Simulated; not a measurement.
The cell is a free-standing MoSi2N4-type monolayer of HfSi2N4; cell and atoms were relaxed with r2SCAN. The sheet's in-plane cell has a = 3.028 Å, b = 3.028 Å (γ = 120.0°), and its outermost atoms lie 6.84 Å apart along the normal. Around Hf lie 6 N at 2.13 Å; around N lie 1 Si at 1.74 Å and 3 Hf at 2.13 Å; around Si lie 4 N at 1.74–1.81 Å; around N lie 3 Si at 1.81 Å.

The questions ask for values computed with an electronic-structure code on this geometry. All values are calculated for a non-magnetic cell, which may be hypothetical.

(1) What gap does PBE give, and where are the band edges?

(2) Estimate the gap with PBE+SOC on 12×12×1.

(3) Estimate the gap with HSE06 on 6×6×1.

(4) Order these levels by the gap that they give, smallest first.
A. PBE
B. HSE06
C. PBE0
D. r2SCAN

Answers

(1) The PBE gap is indirect, 1.11 eV (Γ to M), below the direct gap of 1.67 eV at M.

(2) PBE+SOC gives an indirect gap of 1.08 eV, from Γ to M; the least direct gap is 1.61 eV at M. The gap differs by -0.03 eV from PBE's.

(3) The HSE06 gap is indirect, 2.16 eV (Γ to M), below the direct gap of 2.79 eV at M. The gap differs by +1.05 eV from PBE's.

(4) A (1.11 eV), D (1.51 eV), B (2.16 eV), C (2.88 eV).

Only the levels marked +SOC include spin-orbit coupling.

The meshes of the hybrids are coarse, so their gaps aren't converged to the digits shown.

Run times: 7 timed runs behind this (inputs of 7 atoms) took 6.8 s to 1.7 min of wall time each (median 40 s), on 4 threads of Arm Neoverse V2. For example: PBE band structure, 6.8 s; r2SCAN single point, 12 s; PBE relaxation, 28 s; r2SCAN relaxation, 47 s; HSE06 single point, 99 s; PBE0 single point, 1.7 min. Each time covers all that its run computed. The hosts were shared, and the program was a development build.
